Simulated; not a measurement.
**GeClI (Janus 2H monolayer): the band gap by level of theory**

All numbers come from an electronic-structure code. Non-magnetic throughout. Whether this structure exists isn't addressed.

The cell is GeClI as a Janus 2H monolayer; cell and atoms were relaxed with r2SCAN. In-plane lattice: a = 3.972 Å, b = 3.972 Å, γ = 120.0°; thickness between the outer nuclei 3.53 Å. Around Ge lie 3 Cl at 2.77 Å and 3 I at 3.02 Å; around Cl lie 3 Ge at 2.77 Å; around I lie 3 Ge at 3.02 Å.

Relaxed lattice by functional, symmetry kept:

| functional | k mesh | a (Å) | thickness (Å) |
| --- | --- | --- | --- |
| PBE | 12×12×1 | 4.005 | 3.53 |
| r2SCAN | 6×6×1 | 3.972 | 3.53 |
| PBEsol | 6×6×1 | 3.907 | 3.51 |
| LDA | 6×6×1 | 3.852 | 3.49 |

Gaps on the r2SCAN cell, each the least over its mesh and the special points:

| level | k mesh | gap (eV) | kind | edges | least direct gap (eV) |
| --- | --- | --- | --- | --- | --- |
| LDA | 12×12×1 | 2.35 | indirect | Γ → K | 2.88 |
| PBE | 12×12×1 | 2.45 | indirect | Γ → K | 2.94 |
| PBE+SOC | 12×12×1 | 2.09 | indirect | Γ → K | 2.70 |
| r2SCAN | 12×12×1 | 2.72 | indirect | Γ → K | 3.13 |
| HSE06 | 6×6×1 | 3.21 | indirect | Γ → K | 3.69 |
| PBE0 | 6×6×1 | 3.90 | indirect | Γ → K | 4.40 |
| r2SCAN0 | 6×6×1 | 4.07 | indirect | Γ → K | 4.52 |
| LC-ωPBE | 6×6×1 alone | 7.72 | indirect | Γ → K | 8.31 |

PBE: smearing of 0.02 eV; the others have fixed occupations.
Wave cutoffs: 420 eV, 500 eV (r2SCAN, r2SCAN0).
A mesh marked alone had no extra points solved.

With HSE06 the valence top lies at Γ and the conduction bottom at K, 3.21 eV higher; the smallest vertical gap, at K, is 3.69 eV. Spin-orbit coupling changes the PBE gap by -0.365 eV, to 2.09 eV.

r2SCAN covers 35 % of the step from PBE to HSE06, while HSE06 needs about 15 times r2SCAN's rough cost (on a coarser mesh). For gaps to 0.1 eV, spin-orbit coupling (up to 0.36 eV here) has to be included. Among these functionals the gap stays indirect.

Only the levels marked +SOC include spin-orbit coupling.

For some runs the program warns that the potential is rough where the density is thin, which bears on empty states near the vacuum.

Run times: 12 timed runs behind this (inputs of 3 atoms) took 11 s to 7.4 min of wall time each (median 56 s), on 4 threads of Arm Neoverse N1. For example: LDA single point, 11 s; LDA relaxation, 21 s; r2SCAN single point, 28 s; PBE relaxation, 77 s; HSE06 single point, 7 min; r2SCAN0 single point, 7.4 min. Launch command: `dft run input.yaml --threads 4 --pin off --max-ram 5529MiB --backend cpu --events-out ev --progress --plain --runs-dir out`. The times give a sense of scale, and aren't a controlled comparison. The hosts were shared with other jobs. The program was a development build.
